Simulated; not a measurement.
## Pressure against volume in InSbO2

The structure comes from a generated guess, relaxed at this level; another structure or a mixture of phases may lie lower.

Method: DFT PBE, scalar-relativistic, plane waves, PAW. Cutoff 420 eV, Γ-centred 18×18×18 mesh (4-atom cell), Gaussian smearing of 0.10 eV, no spin polarisation.

```
In Sb O
1.0
     1.67413    0.96656    6.81641
    -1.67413    0.96656    6.81641
     0.00000   -1.93311    6.81641
In Sb O
1 1 2
Direct
  0.50000 0.50000 0.50000
  0.00000 0.00000 0.00000
  0.11226 0.11226 0.11226
  0.88774 0.88774 0.88774
```

The cell was set to several volumes, with shape and atoms relaxed at each where symmetry leaves them free. Pressure is positive in compression, and energies count from the lowest row. No row has a gap on its mesh.

| row | V (Å³/atom) | P (GPa) | ΔE (meV/atom) |
| --- | --- | --- | --- |
| 1 | 14.559 | 18.49 | 102.1 |
| 2 | 15.056 | 12.69 | 54.1 |
| 3 | 15.552 | ? | ? |
| 4 | 16.049 | 3.57 | 5.4 |
| 5 | 16.545 | 0.01 | 0.0 |
| 6 | 17.041 | -3.03 | 4.8 |
| 7 | 17.538 | -5.62 | 18.2 |
| 8 | 18.199 | -8.48 | 47.5 |

Task: Find B = −V·ΔP/ΔV from rows 4 and 6 and from rows 1 and 2, and from the two its slope B′ and its value B0 at zero pressure.

Result: Rows 4 and 6 give −(16.049 + 17.041)/2 × (-3.03 − (3.57))/(17.041 − 16.049) = 110.1 GPa at a mean pressure of 0.27 GPa. Rows 1 and 2 give −(14.559 + 15.056)/2 × (12.69 − (18.49))/(15.056 − 14.559) = 172.8 GPa at a mean pressure of 15.59 GPa. So B′ = (172.8 − 110.1)/(15.59 − (0.27)) = 4.09 and B0 = 110.1 − 4.09 × (0.27) = 109.0 GPa. A third-order Birch–Murnaghan fit to all the energies gives B0 = 109.2 GPa and B′ = 4.4.

Task: Estimate the pressure and energy of row 3.

Result: From row 5, V0 = 16.545 × (1 + (0.01)/109.0) = 16.547 Å³/atom. Murnaghan's form P = (B0/B′)·[(V0/V)^B′ − 1] gives (109.0/4.09) × [(16.547/15.552)^4.09 − 1] = 7.69 GPa; the computed pressure is 7.76 GPa, so the estimate is off by -0.07 GPa. The work of compression from row 4, with the mean of the two pressures, gives ΔE = 5.4 + (7.69 + 3.57)/2 × (16.049 − 15.552)/160.2 × 1000 = 22.9 meV/atom (1 eV/Å³ = 160.2 GPa); the computed value is 22.7 meV/atom.

These runs have no spin–orbit coupling, which can matter for Sb. All volumes keep the k mesh of the relaxed cell. A structure relaxed within its symmetry needn't be a true minimum.

Wall-clock times with 4 atoms in the input, where recorded: PBE fixed-volume relaxation (7 runs), 2.2 to 2.7 min each; PBE cell relaxation, 2.5 min. They ran on one thread of AMD EPYC 9R45 (Zen 5). Launch command: `dft run input.yaml --threads 1 --pin off --max-ram 2560MiB --backend cpu --events-out ev --progress --plain --runs-dir out`. The times give a sense of scale, and aren't a controlled comparison. The hosts were shared, and the program was a development build.
